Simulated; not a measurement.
**Hf₂ScO₂: from a guess to a relaxed structure**

Method: DFT PBE, scalar-relativistic, plane waves, PAW. Cutoff 420 eV, Gaussian smearing, Γ-centred meshes. Cell and atoms relax first on a coarse mesh, the cell is then made exact in the group found at 0.06 to 0.08 Å, and last on a converged mesh; the steps can't lower the symmetry of their start. No spin polarisation.

The cell of Hf₂ScO₂ is invented: species swapped into a database cell of Na2ZrN2 (P-3m1, No. 164), with Hf on the Na sites, Sc on the Zr sites and O on the N sites. Its size is a rough estimate.

```cif
data_structure
_symmetry_space_group_name_H-M 'P-3m1'
_symmetry_Int_Tables_number 164
_cell_length_a 3.3202
_cell_length_b 3.3202
_cell_length_c 8.7873
_cell_angle_alpha 90.000
_cell_angle_beta 90.000
_cell_angle_gamma 120.000
_cell_volume 83.89
loop_
_atom_site_label
_atom_site_type_symbol
_atom_site_symmetry_multiplicity
_atom_site_Wyckoff_symbol
_atom_site_fract_x
_atom_site_fract_y
_atom_site_fract_z
_atom_site_occupancy
Hf1 Hf 2 d 0.66667 0.33333 0.29327 1
Sc1 Sc 1 a 0.00000 0.00000 0.00000 1
O1 O 2 d 0.66667 0.33333 0.86863 1
```

Energies over the elements count from the elements' standard structures at the same level (O₂ as a molecule), with no fitted energy shifts.

Problem. Describe the relaxed structure.

Solution. The symmetry stays P-3m1 (No. 164). The volume per atom shrinks by 17.5 %, from 16.8 to 13.8 Å³. The shortest distance goes from 2.24 Å (Sc–O) to 2.19 Å (Sc–O). Conventional cell: a = 3.172 Å, c = 7.944 Å. Around Hf lie 3 O at 2.38 Å, 9 Hf at 3.11–3.17 Å and 3 Sc at 3.28 Å; Sc has 6 O at 2.19 Å, 6 Sc at 3.17 Å and 6 Hf at 3.28 Å; O has 3 Sc at 2.19 Å and 3 Hf at 2.38 Å.

```yaml
crystal:
  lattice:
    - [3.17199, 0.00000, 0.00000]
    - [-1.58599, 2.74702, 0.00000]
    - [0.00000, 0.00000, 7.94443]
  atoms:
    - { symbol: Hf, position: [0.66667, 0.33333, 0.34196] }
    - { symbol: Hf, position: [0.33333, 0.66667, 0.65804] }
    - { symbol: Sc, position: [0.00000, 0.00000, 0.00000] }
    - { symbol: O, position: [0.66667, 0.33333, 0.84874] }
    - { symbol: O, position: [0.33333, 0.66667, 0.15126] }
```

Problem. How does it come out in energy, and is it a metal?

Solution. The energy over the elements is −2.12 eV/atom and the gap on the 12×12×4 mesh of the 5-atom cell is 0 eV (a metal).

The last run used Gaussian smearing of 0.10 eV. Spin–orbit coupling, which can matter for Hf, is left out. An odd number of electrons in the primitive cell allows no gap without spin; a larger cell or a magnetic state could open one. A structure relaxed within its symmetry needn't be a true minimum. Another cell of the same search, in P6_3/mmc, lies 26 meV/atom lower, so this cell isn't the stable form at this level.

Wall-clock times, where recorded: PBE single point (5 atoms), 15 s; PBE cell relaxation (3 runs, 5 to 10 atoms), 30 s to 3.8 min each. They ran on one thread of AMD EPYC 7R43 (Zen 3). Launch command: `dft run input.yaml --threads 1 --pin off --max-ram 2560MiB --backend cpu --events-out ev --progress --plain --runs-dir out`. This isn't a like-for-like benchmark. The hosts were shared, so the times are rough. The program was a development build.
